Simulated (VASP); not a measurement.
VASP inputs for Li2S (antifluorite)

INCAR

```
LWAVE = .FALSE.
LASPH = .TRUE.
EDIFF = 1E-7
LREAL = .FALSE.
PREC = Accurate
SIGMA = 0.01
NSW = 0
NELM = 120
ISIF = 2
ISMEAR = 0
NBANDS = 13
LCHARG = .FALSE.
IBRION = -1
GGA = CA
ENCUT = 520
```

KPOINTS

```
KPOINTS created by Atomic Simulation Environment
0
Gamma
8 8 8
0 0 0
```

KPOINTS_OPT

```
special points
6
Reciprocal
0.0000000000 0.0000000000 0.0000000000 1
0.5000000000 0.0000000000 0.5000000000 1
0.5000000000 0.2500000000 0.7500000000 1
0.3750000000 0.3750000000 0.7500000000 1
0.5000000000 0.5000000000 0.5000000000 1
0.6250000000 0.2500000000 0.6250000000 1
```

POSCAR

```
S  Li
 1.0000000000000000
    -0.0000000000000000    2.8452942294682249    2.8452942294682249
     2.8452942294682249    0.0000000000000000    2.8452942294682249
     2.8452942294682249    2.8452942294682249   -0.0000000000000000
 S   Li
   1   2
Cartesian
 -0.0000000000000000  0.0000000000000000  0.0000000000000000
  1.4226471147341122  1.4226471147341122  1.4226471147341122
  4.2679413442023364  4.2679413442023364  4.2679413442023364
```

VASP ran with the recommended LDA PAW datasets (12 valence electrons in the cell).

Q: Estimate the main results of this run.

A: gap between bands v and c 3.17 eV; least direct gap 4.09 eV; pressure -2.7 GPa.

Band v is the last that the valence electrons fill when counted band by band, and c is the next. Levels in eV from the top of v:

| point | v−1 | v | c | c+1 |
| --- | --- | --- | --- | --- |
| Γ | 0.00 | 0.00 | 4.09 | 6.02 |
| X | -1.47 | -1.47 | 3.17 | 6.99 |
| W | -1.86 | -1.83 | 5.32 | 7.06 |
| K | -2.00 | -1.19 | 4.40 | 7.94 |
| L | -0.53 | -0.53 | 5.95 | 6.38 |

Cost: the LDA single point behind this (3 atoms in its input) needed 22 s of wall time on one MPI rank of Intel Xeon Platinum 8488C. Launch command: `mpirun -np 1 vasp_std`. The host was shared with other jobs, which can slow a run.
